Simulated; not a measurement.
Relaxed sheet of BAsCl$_{2}$ (a trial structure of the chair type), cell area A = 10.622 Å²:

```
CELL_PARAMETERS angstrom
3.50219 0.00000 0.00000
-1.75110 3.03299 0.00000
0.00000 0.00000 33.29333
ATOMIC_POSITIONS crystal
B 0.33333 0.66667 0.49025
As 0.66667 0.33333 0.47102
Cl 0.33333 0.66667 0.54460
Cl 0.66667 0.33333 0.40593
```

Level of theory: DFT PBE+D3(BJ), scalar-relativistic, plane waves, PAW. Plane waves to 420 eV, a k mesh through Γ of 9×9×1 on the computed 4-atom cell and Gaussian smearing (0.02 eV); no spin polarisation. No periodic images along c.

Under strain along x with y held, atoms relaxed, stress positive in compression; ΔE is the free energy at this smearing, of which the stress is the derivative:

| strain (%) | σxx (N/m) | σyy (N/m) | ΔE (meV/cell) | thickness (Å) |
| --- | --- | --- | --- | --- |
| -2 | 1.961 | 0.360 | 12.64 | 4.620 |
| +2 | -1.647 | -0.315 | 11.20 | 4.613 |

Task: Which in-plane elastic constants follow from the stresses?

Result: Central differences over Δε = 0.04 give C11 = 90.2 N/m from the stress along the strain and C12 = 16.9 N/m from the stress across it. The sheet is hexagonal, so C22 = C11: Poisson's ratio is C12/C11 = 0.19, Young's modulus (C11² − C12²)/C11 = 87 N/m and the shear modulus (C11 − C12)/2 = 36.7 N/m.

Task: Do the energies agree?

Result: The second difference [ΔE(−ε) + ΔE(+ε)]/(A·ε²) = (12.64 + 11.20) meV/(10.622 Å² × 0.0004) × 16.02 N/m per eV/Å² = 89.9 N/m should equal C11 = 90.2 N/m; they differ by 0.3 %, so the two routes agree. The stress in compression and in tension differ in size because of the third-order constants.

Task: The unstrained thickness between the outer atoms is 4.616 Å. How does it respond?

Result: d ln t/dε = (4.613 − 4.620)/(4.616 × 0.04) = -0.04: the sheet thins as it is stretched, as its bonds turn towards the plane.

Task: The gap on the k mesh is 1.593 eV at −2 %, 1.658 eV unstrained and 1.587 eV at +2 %. What is its slope?

Result: On the stretched side -35 meV a percent, on the compressed side 32 meV a percent. The slopes differ, though both band edges stay at the same k points of the mesh: the gap curves with strain, or bands of different character cross there.

Wall-clock times with 4 atoms in the input, where recorded: PBE+D3(BJ) cell relaxation, 23 s; PBE+D3(BJ) relaxation (3 runs), 62 to 79 s each. They ran on one thread (processor not recorded). Each time covers all that its run computed. The program was a development build.
